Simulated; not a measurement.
## A trial form of BeCd3Te4

Theory: DFT PBE, scalar-relativistic, plane waves, PAW. Cutoff 420 eV, Gaussian smearing, Γ-centred meshes. Cell and atoms relax first on a coarse mesh, the cell is then made exact in the group found at 0.06 to 0.08 Å, and last on a converged mesh; the steps can't lower the symmetry of their start. No spin polarisation.

The cell of BeCd3Te4 is invented: species swapped into a database cell of MnCd3Te4 (Pmm2, No. 25), with Be on the Mn sites. Its size is a rough estimate.

```xyz
8
Lattice="4.5717 0.0000 0.0000 0.0000 9.1289 0.0000 0.0000 0.0000 6.4268" Properties=species:S:1:pos:R:3 pbc="T T T"
Be    2.2859    4.5645    3.2081
Cd    0.0000    2.3220    6.4259
Cd    2.2859    0.0000    3.2223
Cd    0.0000    6.8069    6.4259
Te    2.2859    2.3509    4.7807
Te    0.0000    0.0000    1.5812
Te    2.2859    6.7780    4.7807
Te    0.0000    4.5645    1.7091
```

Formation energies are uncorrected and refer to the elements' standard structures at the same level.

Question: What does it relax into?

Answer: The symmetry stays Pmm2 (No. 25). The volume per atom shrinks by 3.5 %, from 33.5 to 32.4 Å³. The shortest distance goes from 2.72 Å (Be–Te) to 2.46 Å (Be–Te). Conventional cell: a = 4.472 Å, b = 9.005 Å, c = 6.428 Å. Be has 4 Te at 2.46–2.58 Å; Cd on a site of symmetry m has 4 Te at 2.84–2.85 Å; Cd on a site of symmetry mm2 is surrounded by 4 Te at 2.83–2.89 Å; Te on a site of symmetry m has 1 Be at 2.46 Å and 3 Cd at 2.85–2.89 Å; Te on a site of symmetry mm2 has 4 Cd at 2.83–2.84 Å; 1 more site not described.

```cif
data_structure
_symmetry_space_group_name_H-M 'Pmm2'
_symmetry_Int_Tables_number 25
_cell_length_a 4.4719
_cell_length_b 9.0051
_cell_length_c 6.4279
_cell_angle_alpha 90.000
_cell_angle_beta 90.000
_cell_angle_gamma 90.000
_cell_volume 258.85
loop_
_atom_site_label
_atom_site_type_symbol
_atom_site_symmetry_multiplicity
_atom_site_Wyckoff_symbol
_atom_site_fract_x
_atom_site_fract_y
_atom_site_fract_z
_atom_site_occupancy
Be1 Be 1 d 0.50000 0.50000 0.50838 1
Cd1 Cd 2 g 0.00000 0.27101 0.00159 1
Cd2 Cd 1 c 0.50000 0.00000 0.49825 1
Te1 Te 2 h 0.50000 0.27567 0.72729 1
Te2 Te 1 a 0.00000 0.00000 0.22835 1
Te3 Te 1 b 0.00000 0.50000 0.30728 1
```

Question: Give its energy and gap.

Answer: The energy over the elements is −0.402 eV/atom and the gap on the 6×4×4 mesh of the 8-atom cell is 0.96 eV.

The last run used Gaussian smearing of 0.02 eV. Spin–orbit coupling, which can matter for Te, is left out. Kohn–Sham gaps at this level usually fall short of measured ones. The missing spin–orbit coupling can work the other way here. The reference form of Te is held partly by dispersion forces, which this level lacks. A structure relaxed within its symmetry needn't be a true minimum. Another cell of the same search, in Pmn2_1, lies 17 meV/atom lower, so this cell isn't the stable form at this level.

Run times: 3 of the runs behind this (PBE cell relaxation; inputs of 8 to 16 atoms) took 2.4 to 5.5 min of wall time each, on 1 to 4 threads of Intel Xeon Platinum 8259CL (Skylake/Cascade Lake). Launch command of the longest: `dft run input.yaml --threads 1 --pin off --max-ram 2560MiB --backend cpu --events-out ev --progress --plain --runs-dir out`. The hosts were shared with other jobs. The program was a development build.
